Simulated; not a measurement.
## Mo3N2: reading a single point

```
Mo N
1.0
     0.00447    4.26271   -0.00094
     4.25638    0.00447    0.00031
     2.13013    2.13449   -4.05558
Mo N
3 2
Cartesian
  4.3247 2.1613 -3.8410
  4.1759 2.0136 -0.1016
  4.3075 4.0475 -2.2627
  4.2367 4.2607 -0.1165
  2.3379 4.2853 -2.2158
```

Single point with PBEsol, with U_eff = 3.08 eV on Mo d (all-electron-ortho-atomic projectors), spin-orbit coupling. Cutoff 420 eV, PAW datasets, 5×5×5 (shifted by 0, 0, 0.5 steps) k mesh, fermi-dirac filling (width 0.1 eV).

Magnetic state (reached from a saved solution, and it need not be the lowest): Mo1 along (-0.33, -0.94, 0.07), Mo2 along (0.14, -0.40, 0.90), Mo3 along (0.26, 0.91, -0.33).

Give the spin moments.

Mo1 1.93, Mo2 0.95, Mo3 1.06 μB of spin moment in Bader basins; net size 1.51 μB a cell.

How is the charge shared?

Bader charges in e: Mo +0.77 to +1.04, N -1.44 to -1.24. In the mean Mo gives up most and N takes most.

What happens at the Fermi level?

It is a metal, with about 2.3 states/eV a cell as the mean within 0.25 eV of the Fermi level, mostly Mo d (74 %) and N p (15 %).

Where is the largest force?

The largest is on Mo1: 2.25 eV/Å, components (-1.00, -1.29, -1.56). It makes 109° with the line to a nearest neighbour, N4 at 2.06 Å.

Origin: a cell with a point defect, so it need not be a known compound. Caveats: the k mesh is coarse if the cell is a metal; atoms or cell far from equilibrium; the SCF threshold is loose for a stress.

Timing: the run behind this (5 atoms in its input) took 6.2 min on 2 threads (processor not recorded). The program was a development build.
